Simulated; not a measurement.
# InP: the cost of one run

Computed with an electronic-structure code (DFT PBE+D3(BJ), scalar-relativistic, plane waves, PAW, unless a step's input says otherwise).

18 further runs of the same task are left out: 18 set aside as unsound or not needed.

## (1) Starting point

It takes space group P3m1 (No. 156, trigonal). The conventional cell has a = 4.202 Å, b = 4.202 Å, c = 18.508 Å, α = 90.00°, β = 90.00°, γ = 120.00°. Around In (site symmetry 3m) lie 3 P at 2.48 Å. P (site symmetry 3m) has 3 In at 2.48 Å as nearest neighbours.

Coordinates:

```
In P
1.0
     4.20248    0.00000    0.00000
    -2.10124    3.63946    0.00000
     0.00000    0.00000   18.50805
In P
2 2
Direct
  0.33333 0.66667 0.27037
  0.00000 0.00000 0.49914
  0.66667 0.33333 0.24314
  0.33333 0.66667 0.47190
```

This is the geometry of the first run shown, built on a cell relaxed beforehand with the same method.

## (2) Plan of the line

Atoms count from 1 in the order of the input.

The upper layer of a bilayer is slid along a line and lifted, both layers rigid.

- slide of the upper layer along the long diagonal of the hexagonal surface cell, from P4 above In1: 9 values from 0.00 to 6.47 Å, periodic
- distance between the facing planes of atoms: 6 values from 3.46 to 5.26 Å

Nothing else is relaxed. Energies count from the two layers apart. Points are written as (first, second).

## (3) Point (0.00 Å, 3.73 Å)

The cell repeats along c, and a dipole correction in the vacuum removes the field between the copies.

File input.yaml:

```yaml
crystal:
  lattice:
    - [4.2024829109, 0.0, 0.0]
    - [-2.1012414555, 3.6394569599, 0.0]
    - [0.0, 0.0, 18.5080513898]
  atoms:
    - { symbol: In, position: [0.3333333333, 0.6666666667, 0.2703702075] }
    - { symbol: P, position: [0.6666666667, 0.3333333333, 0.2431374273] }
    - { symbol: In, position: [0.0, 1.0, 0.4991368997] }
    - { symbol: P, position: [0.3333333333, 0.6666666667, 0.4719041195] }
basis:
  ecutwfc: 420
kpoints:
  mp_grid: { grid: [9, 9, 1] }
hamiltonian:
  xc: pbe
  dispersion: d3bj
scf:
  occupations: { method: gaussian, width: 0.05 }
output:
  forces: true
  eigenvalues: true
efield:
  axis: 3
  dipole_correction: true
  ramp_width: 0.04
```

Started as:

```
dft run input.yaml --threads 4 --pin off --max-ram 12288MiB --backend cpu --events-out ev --progress --plain --runs-dir out
```

What time and memory should one allow on 4 threads of Arm Neoverse V2, shared host?

About 2 s, with a peak of 0.51 GiB.
